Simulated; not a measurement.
Level of theory: DFT PBE, scalar-relativistic, plane waves, PAW. All cells share a 420 eV cutoff and Γ-centred k meshes spaced at most about 0.3 Å⁻¹ (2π included). No spin polarisation.

Each guess is relaxed in cell and atoms at zero pressure, on a coarse mesh first where it starts far from rest and then on a converged one. The steps can't lower the symmetry of the start, but it can rise. Energies are static (0 K, no zero-point motion).

Two unrelaxed guesses for SnGe2O3:

A.

```
CELL_PARAMETERS angstrom
3.66374 0.00000 0.00000
0.00000 3.66374 0.00000
0.00000 0.00000 13.98040
ATOMIC_POSITIONS crystal
Sn 0.00000 0.00000 0.07950
Sn 0.00000 0.00000 0.74617
Ge 0.00000 0.00000 0.41283
Ge 0.50000 0.50000 0.25383
Ge 0.50000 0.50000 0.58717
Ge 0.50000 0.50000 0.92050
O 0.00000 0.50000 0.00000
O 0.00000 0.50000 0.33333
O 0.00000 0.50000 0.66667
O 0.50000 0.00000 0.00000
O 0.50000 0.00000 0.33333
O 0.50000 0.00000 0.66667
```

B.

```
CELL_PARAMETERS angstrom
3.66143 0.00000 0.00000
0.00000 3.66143 0.00000
0.00000 0.00000 13.99799
ATOMIC_POSITIONS crystal
Sn 0.50000 0.00000 0.41230
Sn 0.00000 0.50000 0.58770
Ge 0.50000 0.00000 0.74563
Ge 0.50000 0.00000 0.07897
Ge 0.00000 0.50000 0.92103
Ge 0.00000 0.50000 0.25437
O 0.00000 0.00000 0.66667
O 0.00000 0.00000 0.00000
O 0.00000 0.00000 0.33333
O 0.50000 0.50000 0.66667
O 0.50000 0.50000 0.00000
O 0.50000 0.50000 0.33333
```

Question: Where do they end, and which end is lower?

Answer: A ends lower, by 5 meV/atom. A: P4mm at 15.6 Å³/atom → P4mm at 16.3 Å³/atom; B: P4/nmm at 15.6 Å³/atom → P4/nmm at 16.5 Å³/atom. Counting O atoms around Ge and Sn (those within 1.25 times the shortest such distance or 1.15 times the sum of covalent radii), the end of A and the end of B both have Sn 4, Ge 4. End of A. Conventional cell: a = 3.710 Å, c = 14.216 Å. Sn on its first site has 4 O at 2.22 Å; Ge on its first site is surrounded by 4 O at 2.12 Å; O on its first site has 2 Ge at 2.11 Å, 2 Sn at 2.22 Å and 4 O at 2.62 Å; 6 more sites not described. End of B. Conventional cell: a = 3.710 Å, c = 14.368 Å. Sn has 4 O at 2.22 Å; Ge on its first site has 4 O at 2.12 Å; O on a site of symmetry 2mm is surrounded by 2 Ge at 2.12 Å, 2 Sn at 2.22 Å and 4 O at 2.62 Å; 2 more sites not described.

Ends held by symmetry can be saddle points. Neither end is the lowest form computed: that has space group P4/nmm (No. 129) and lies 0 meV/atom below the better end. No dispersion correction is applied, so the spacing and binding between layers, chains or molecules are poorly described (P4mm, P4/nmm), and this can change margins and order among such cells. Some candidate types were left out of the draw beforehand, so a known form may be missing.
